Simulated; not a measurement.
# Zr5Ti4Ga6: reading a single point

```
Ti Zr Ga
1.0
     7.94266    0.00434    0.07604
    -3.96757    6.94448   -0.06642
     0.05289   -0.02280    5.64681
Ti Zr Ga
4 5 6
Direct
  0.35648 0.68909 0.95036
  0.65475 0.33239 0.52718
  0.67100 0.32342 0.98486
  0.33745 0.69701 0.49142
  0.26441 0.00338 0.27159
  0.99842 0.24798 0.27269
  0.80740 0.04906 0.74282
  0.75493 0.74980 0.29271
  0.98939 0.75023 0.68979
  0.59226 0.98251 0.23537
  0.62046 0.59818 0.75751
  0.01782 0.60973 0.28708
  0.44030 0.03847 0.80160
  0.42494 0.39861 0.25411
  0.03156 0.41202 0.74607
```

Single point with r2SCAN, no spin polarisation. Cutoff 500 eV, PAW datasets, 3×3×3 (shifted by 0.5, 0, 0 steps) k mesh, fermi-dirac filling (width 0.1 eV).

Task: How is the charge shared?

Result: Bader charges in e: Zr +0.86 to +1.10, Ti +0.97 to +1.03, Ga -1.64 to -1.35. In the mean Ti gives up most and Ga takes most.

Task: What do density and ELF say about some of the short contacts?

Result: Ti–Ga at 2.34 Å: least valence density 0.43 e/Å³ and ELF 0.30 there. Zr–Ga at 2.54 Å: least valence density 0.37 e/Å³ and ELF 0.26 there. Ti–Ti at 2.59 Å: least valence density 0.27 e/Å³ and ELF 0.17 there. Both are smooth PAW fields, read partly inside the augmentation spheres.

Task: Is it stable against the elements?

Result: -0.14 eV an atom against the elements' usual phases (free molecules for gases, crystals otherwise, with no correction for O₂ or N₂), so it is bound against them; other compounds may still compete. Relaxing would lower it.

Task: Is there a gap?

Result: It is a metal on this mesh, though the bands barely overlap, with about 18 states/eV a cell as the mean within 0.25 eV of the Fermi level, mostly Ti d (42 %), Zr d (37 %) and Ga p (15 %).

Task: Which atom feels the largest force, and which way?

Result: The largest is on Zr9: 3.57 eV/Å, components (2.03, 1.19, 2.68). It makes 128° with the line to a nearest neighbour, Ga12 at 2.58 Å.

Task: What does the stress say?

Result: The pressure is -0.9 GPa (compression positive), so with the atoms held at these fractions the cell would first shrink; the forces are large, so a full relaxation may end otherwise. The principal stresses -2.7, -1.2, 1.3 GPa differ, so its shape would change too.

Origin: a cell with a point defect, so it need not be a known compound. Caveats: the k mesh is coarse if the cell is a metal; atoms or cell far from equilibrium.

Time and hardware: the run behind this (15 atoms in its input) took 3.6 min of wall time on 2 threads (processor not recorded). The program was a development build.
